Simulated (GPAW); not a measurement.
# NbW (Fm-3m) in GPAW: further runs, part 2 of 2

GPAW 26.7.0.

### Step 3. Relaxation of cell and atoms, BLYP+D3(BJ)

run.py

```python
from ase import Atoms
from ase.calculators.mixing import SumCalculator
from ase.filters import FrechetCellFilter
from ase.io import write
from ase.optimize import BFGS
from dftd3.ase import DFTD3
from gpaw import GPAW, PW, setup_paths

setup_paths.insert(0, '.')

atoms = Atoms(['Nb', 'W'],
              cell=[[0.0, 2.67934, 2.67934],
                    [2.67934, 0.0, 2.67934],
                    [2.67934, 2.67934, 0.0]],
              scaled_positions=[[0.0, 0.0, 0.0],
                                [0.5, 0.5, 0.5]],
              pbc=True)

calc = GPAW(mode=PW(600),
            xc='BLYP',
            kpts={'size': (9, 9, 9), 'gamma': True},
            occupations={'name': 'fermi-dirac', 'width': 0.05},
            nbands=26,
            convergence={'density': 1e-05, 'forces': 0.0001},
            eigensolver='davidson',
            maxiter=150,
            txt='gpaw.txt')
atoms.calc = SumCalculator([calc, DFTD3(method='blyp', damping='d3bj')])
opt = BFGS(FrechetCellFilter(atoms), trajectory='relax.traj', logfile='-')
done = opt.run(fmax=0.02, steps=60)
calc.write('gs.gpw')
write('result.traj', atoms)
print('Converged:', done)
print('Cell:', atoms.cell.cellpar().round(4))
print('Volume:', round(atoms.get_volume(), 4))
print(atoms.get_scaled_positions().round(5))
```

Potentials or basis: PAW data sets generated in the run's folder for this functional, pw.

On the command line:

```console
$ gpaw-setup -f BLYP Nb W
$ OMP_NUM_THREADS=1 python run.py
```

Hardware: 1 thread of Intel Xeon Platinum 8488C (Sapphire Rapids), shared host.

Results (log left out):

| Property | Result |
| --- | --- |
| Free energy | -20.1029 eV |
| Relaxed volume | 18.49 Å³/atom |
| Relaxed cell | a = 3.740 Å, b = 3.740 Å, c = 3.740 Å, α = 60.00°, β = 60.00°, γ = 60.00° |
| Space group after relaxing (to 0.05 Å) | Fm-3m (No. 225) |
| Energy gained by relaxing | 15.7 meV/atom |
| Ionic steps | 4 |
| Pressure after relaxing | 0.0 GPa |
| Band gap on the k mesh | none (metal or under the smearing width) |
| Dispersion energy per atom | -1.581 eV |

Step by step:
```
step  energy change (eV)  largest force (eV/Å)  pressure (GPa)  volume (Å³)
   1              0.0000                0.0000           -6.51        38.47
   2             -0.0209                0.0000           -3.87        37.83
   3             -0.0313                0.0000            0.18        36.95
   4             -0.0313                0.0000            0.00        36.98
```

Final structure:
```
CELL_PARAMETERS angstrom
0.00000 2.64442 2.64442
2.64442 0.00000 2.64442
2.64442 2.64442 0.00000
ATOMIC_POSITIONS crystal
Nb 0.00000 0.00000 0.00000
W 0.50000 0.50000 0.50000
```

Levels at points of the mesh, in eV from the Fermi level:
```tsv
k point	band 11	band 12	band 13	band 14	band 15	band 16	band 17	band 18
(0.00, 0.00, 0.00)	-3.62	-3.20	-3.20	-3.20	5.17	5.17	5.17	7.89
```

Caveat: the real-space grid changes only in steps as the cell moves; pairwise dispersion overbinds metals, which lowers pressure and volume. The run has no spin-orbit coupling, so splittings on W are missing.

### Step 4. Relaxation of cell and atoms, BLYP+D3M(BJ)

run.py, as its differences from that of step 3:

```diff
@@ -27,3 +27,3 @@
             txt='gpaw.txt')
-atoms.calc = SumCalculator([calc, DFTD3(method='blyp', damping='d3bj')])
+atoms.calc = SumCalculator([calc, DFTD3(method='blyp', damping='d3bjm')])
 opt = BFGS(FrechetCellFilter(atoms), trajectory='relax.traj', logfile='-')
```

Potentials or basis: PAW data sets generated in the run's folder for this functional, pw.

On the command line:

```console
$ gpaw-setup -f BLYP Nb W
$ OMP_NUM_THREADS=1 python run.py
```

gpaw.txt:

```text
__  _  _
 | _ |_)|_||  |
 |__||  | ||/\| - 26.7.0

Input parameters:
  mode=PW(ecut=600.0),
  convergence={'density': 1e-05, 'forces': 0.0001},
  eigensolver=Davidson(niter=2),
  kpts=MonkhorstPack(size=(9, 9, 9), gamma=True),
  maxiter=150,
  nbands=26,
  occupations=Occupations(name='fermi-dirac', width=0.05),
  xc=XC(name='BLYP')

Diagonalizing LCAO Hamiltonian
Converting LCAO to pw mode

               W

       Nb

Atoms  # Å, Bohr magnetons
|   | symbol |        x |        y |        z |    initial magnetic moments |
|---|--------|----------|----------|----------|-----------------------------|
| 0 |     Nb | 0.000000 | 0.000000 | 0.000000 | ( 0.0000,  0.0000,  0.0000) |
| 1 |      W | 2.679340 | 2.679340 | 2.679340 | ( 0.0000,  0.0000,  0.0000) |

Unit cell  # Å
| periodic |        x |        y |        z |  lengths |    angles |
|----------|----------|----------|----------|----------|-----------|
|      yes | 0.000000 | 2.679340 | 2.679340 | 3.789159 | 60.000000 |
|      yes | 2.679340 | 0.000000 | 2.679340 | 3.789159 | 60.000000 |
|      yes | 2.679340 | 2.679340 | 0.000000 | 3.789159 | 60.000000 |

Number of symmetries: 48
Symmetry operations  # r_c * U_cc + t_c -> r_c
|    | kind |            matrix            |
|----|------|------------------------------|
|  0 |  σ   |  1, 0, 0,  1, 0,-1,  1,-1, 0 |
|  1 |  C2  |  1, 0, 0,  1,-1, 0,  1, 0,-1 |
|  2 |  E   |  1, 0, 0,  0, 1, 0,  0, 0, 1 |
[... 547 lines left out ...]
|      yes | -0.000000 |  2.649432 | 2.649432 | 3.746862 | 60.000000 |
|      yes |  2.649432 | -0.000000 | 2.649432 | 3.746862 | 60.000000 |
|      yes |  2.649432 |  2.649432 | 0.000000 | 3.746862 | 60.000000 |

Number of symmetries: 48
Symmetry operations  # r_c * U_cc + t_c -> r_c
|    | kind |            matrix            |
|----|------|------------------------------|
|  0 |  σ   |  1, 0, 0,  1, 0,-1,  1,-1, 0 |
|  1 |  C2  |  1, 0, 0,  1,-1, 0,  1, 0,-1 |
|  2 |  E   |  1, 0, 0,  0, 1, 0,  0, 0, 1 |
|  3 |  σ   |  1, 0, 0,  0, 0, 1,  0, 1, 0 |
|  4 |  C4  |  1, 0,-1,  1, 0, 0,  1,-1, 0 |
|  5 |  S6  |  1, 0,-1,  1,-1, 0,  1, 0, 0 |
|  6 |  σ   |  1, 0,-1,  0, 1,-1,  0, 0,-1 |
|  7 |  C3  |  1, 0,-1,  0, 0,-1,  0, 1,-1 |
|  8 |  S6  |  1,-1, 0,  1, 0, 0,  1, 0,-1 |
[... 174 lines left out ...]
SCF iterations
|iter     | |      energy | eigst |  dens |force |
|---------|-|-------------|-------|-------|------|
|iter:   1| |  -16.974917 |       |       |      |
|iter:   2| |  -16.970714 | -4.09 | -1.99 |      |
|iter:   3| |  -16.955474 | -2.80 | -2.03 |      |
|iter:   4| |  -16.956845 | -3.85 | -2.45 |      |
|iter:   5| |  -16.953507c| -4.42 | -2.33 |      |
|iter:   6| |  -16.953984c| -5.85 | -3.20 |      |
|iter:   7| |  -16.954022c| -6.44 | -3.76 |      |
|iter:   8| |  -16.954022c| -8.06c| -4.66 |      |
|iter:   9| |  -16.954022c| -9.20c| -4.95 |      |
|iter:  10| |  -16.954022c|-10.64c| -5.80c|      |
|iter:  11| |  -16.954022c|-12.06c| -6.46c|-28.77c|

Converged in 11 steps
Energy contributions relative to reference atoms: (reference = -542717.772867)

Energy contributions:
  Kinetic:          16.798903
  Coulomb:         -19.538019
  Zero:             -0.107184
  External:          0.000000
  Xc:              -14.103564
  Entropy:          -0.008319
  Spinorbit:         0.000000
  ----------------------------
  Free energy:     -16.958182
  Extrapolated:    -16.954022
[... 31 lines left out ...]
Stress tensor  # eV/Ang^3
|         x |         y |         z |
|-----------|-----------|-----------|
| -0.078761 | -0.000000 |  0.000000 |
| -0.000000 | -0.078761 |  0.000000 |
|  0.000000 |  0.000000 | -0.078761 |

Forces  # eV/Ang
|        x |        y |       z |
|----------|----------|---------|
| -0.00000 | -0.00000 | 0.00000 |  # Nb   0
|  0.00000 |  0.00000 | 0.00000 |  # W    1

# Writing to gs.gpw (mode='')
```

stdout:

```text
Step          Energy          fmax
BFGS:    0      -19.837947        0.657366
BFGS:    1      -19.852668        0.382396
BFGS:    2      -19.859960        0.014219
Converged: True
Cell: [ 3.7469  3.7469  3.7469 60.     60.     60.    ]
Volume: 37.1953
[[0.  0.  0. ]
 [0.5 0.5 0.5]]
```

What came out:

```
Free energy                            : -19.8641 eV
Relaxed volume                         : 18.60 Å³/atom
Relaxed cell                           : a = 3.747 Å, b = 3.747 Å, c = 3.747 Å, α = 60.00°, β = 60.00°, γ = 60.00°
Space group after relaxing (to 0.05 Å) : Fm-3m (No. 225)
Energy gained by relaxing              : 11.0 meV/atom
Ionic steps                            : 3
Pressure after relaxing                : 0.1 GPa
Band gap on the k mesh                 : none (metal or under the smearing width)
Dispersion energy per atom             : -1.453 eV
```

Step by step:
```csv
step,energy change (eV),largest force (eV/Å),pressure (GPa),volume (Å³)
1,0.0000,0.0000,-5.48,38.47
2,-0.0147,0.0000,-3.23,37.93
3,-0.0220,0.0000,0.12,37.20
```

Final structure:
```
CELL_PARAMETERS angstrom
0.00000 2.64943 2.64943
2.64943 0.00000 2.64943
2.64943 2.64943 0.00000
ATOMIC_POSITIONS crystal
Nb 0.00000 0.00000 0.00000
W 0.50000 0.50000 0.50000
```

Caveat: the real-space grid changes only in steps as the cell moves; pairwise dispersion overbinds metals, which lowers pressure and volume. Spin-orbit coupling is left out, which matters for the levels of W.

### Step 5. Relaxation of cell and atoms, BLYP+D3(op)

run.py, as its differences from that of step 4:

```diff
@@ -27,3 +27,3 @@
             txt='gpaw.txt')
-atoms.calc = SumCalculator([calc, DFTD3(method='blyp', damping='d3bjm')])
+atoms.calc = SumCalculator([calc, DFTD3(method='blyp', damping='d3op')])
 opt = BFGS(FrechetCellFilter(atoms), trajectory='relax.traj', logfile='-')
```

On the command line:

```console
$ gpaw-setup -f BLYP Nb W
$ OMP_NUM_THREADS=1 python run.py
```

The run converged. Its results:

```
Free energy                            : -19.1304 eV
Relaxed volume                         : 19.03 Å³/atom
Relaxed cell                           : a = 3.776 Å, b = 3.776 Å, c = 3.776 Å, α = 60.00°, β = 60.00°, γ = 60.00°
Space group after relaxing (to 0.05 Å) : Fm-3m (No. 225)
Energy gained by relaxing              : 1.1 meV/atom
Ionic steps                            : 3
Pressure after relaxing                : 0.0 GPa
Band gap on the k mesh                 : none (metal or under the smearing width)
Dispersion energy per atom             : -1.058 eV
```

Step by step:
```tsv
step	energy change (eV)	largest force (eV/Å)	pressure (GPa)	volume (Å³)
1	0.0000	0.0000	-1.74	38.47
2	-0.0015	0.0000	-1.01	38.30
3	-0.0023	0.0000	0.01	38.06
```

Final structure:
```xyz
2
Lattice="0.0000 2.6699 2.6699 2.6699 0.0000 2.6699 2.6699 2.6699 0.0000" Properties=species:S:1:pos:R:3 pbc="T T T"
Nb    0.0000    0.0000    0.0000
W     2.6699    2.6699    2.6699
```

Levels at points of the mesh, in eV from the Fermi level:
| k point | band 10 | band 11 | band 12 | band 13 | band 14 | band 15 | band 16 | band 17 | band 18 | band 19 |
| --- | --- | --- | --- | --- | --- | --- | --- | --- | --- | --- |
| (0.00, 0.00, 0.00) | -3.50 | -3.50 | -3.07 | -3.07 | -3.07 | 4.97 | 4.97 | 4.97 | 7.64 | 7.64 |

Caveat: the real-space grid changes only in steps as the cell moves; pairwise dispersion overbinds metals, which lowers pressure and volume. The run has no spin-orbit coupling, so splittings on W are missing.

### Step 6. Relaxation of cell and atoms, BLYP+D3(BJ)+ATM

run.py, as its differences from that of step 5:

```diff
@@ -27,3 +27,3 @@
             txt='gpaw.txt')
-atoms.calc = SumCalculator([calc, DFTD3(method='blyp', damping='d3op')])
+atoms.calc = SumCalculator([calc, DFTD3(damping='d3bj', params_tweaks=dict(method='blyp', atm=True))])
 opt = BFGS(FrechetCellFilter(atoms), trajectory='relax.traj', logfile='-')
```

Potentials or basis: PAW data sets generated in the run's folder for this functional, pw.

On the command line:

```console
$ gpaw-setup -f BLYP Nb W
$ OMP_NUM_THREADS=1 python run.py
```

The run converged. Its results:

```yaml
Free_energy: -19.9754 eV
Relaxed_volume: 18.59 Å³/atom
Relaxed_cell: a = 3.747 Å, b = 3.747 Å, c = 3.747 Å, α = 60.00°, β = 60.00°, γ = 60.00°
Space_group_after_relaxing_to_0.05_Å: Fm-3m (No. 225)
Energy_gained_by_relaxing: 11.2 meV/atom
Ionic_steps: 3
Pressure_after_relaxing: 0.1 GPa
Band_gap_on_the_k_mesh: none (metal or under the smearing width)
Dispersion_energy_per_atom: -1.509 eV
```

Step by step:
| step | energy change (eV) | largest force (eV/Å) | pressure (GPa) | volume (Å³) |
| --- | --- | --- | --- | --- |
| 1 | 0.0000 | 0.0000 | -5.52 | 38.47 |
| 2 | -0.0150 | 0.0000 | -3.25 | 37.93 |
| 3 | -0.0223 | 0.0000 | 0.13 | 37.19 |

Final structure:
```cif
data_structure
_symmetry_space_group_name_H-M 'P 1'
_symmetry_Int_Tables_number 1
_cell_length_a 3.7466
_cell_length_b 3.7466
_cell_length_c 3.7466
_cell_angle_alpha 60.000
_cell_angle_beta 60.000
_cell_angle_gamma 60.000
_cell_volume 37.19
loop_
_atom_site_label
_atom_site_type_symbol
_atom_site_fract_x
_atom_site_fract_y
_atom_site_fract_z
_atom_site_occupancy
Nb1 Nb 0.00000 0.00000 0.00000 1
W1 W 0.50000 0.50000 0.50000 1
```

Levels at points of the mesh, in eV from the Fermi level:
```
           k point  band 11  band 12  band 13  band 14  band 15  band 16  band 17  band 18
(0.00, 0.00, 0.00)    -3.59    -3.18    -3.18    -3.18     5.13     5.13     5.13     7.90
```

Caveat: the real-space grid changes only in steps as the cell moves; pairwise dispersion overbinds metals, which lowers pressure and volume.

### Step 7. The runs side by side

```csv
level,gap on the mesh (eV),pressure (GPa),relaxed volume (Å³/atom)
BLYP+D3,none,0.0,18.99
BLYP+D3(BJ),none,0.0,18.49
BLYP+D3M(BJ),none,0.1,18.60
BLYP+D3(op),none,0.0,19.03
BLYP+D3(BJ)+ATM,none,0.1,18.59
```

Alike in all rows: task relaxation of cell and atoms; potentials or basis PAW data sets generated in the run's folder for this functional, pw; no spin polarisation; cell relaxed; k mesh 9 × 9 × 9; cutoff (eV) 600; smearing fermi-dirac 0.05 eV.

Caveats: the real-space grid changes only in steps as the cell moves; pairwise dispersion overbinds metals, which lowers pressure and volume.

Total energies depend on the potentials used, so only differences within one code and one set of settings carry meaning.
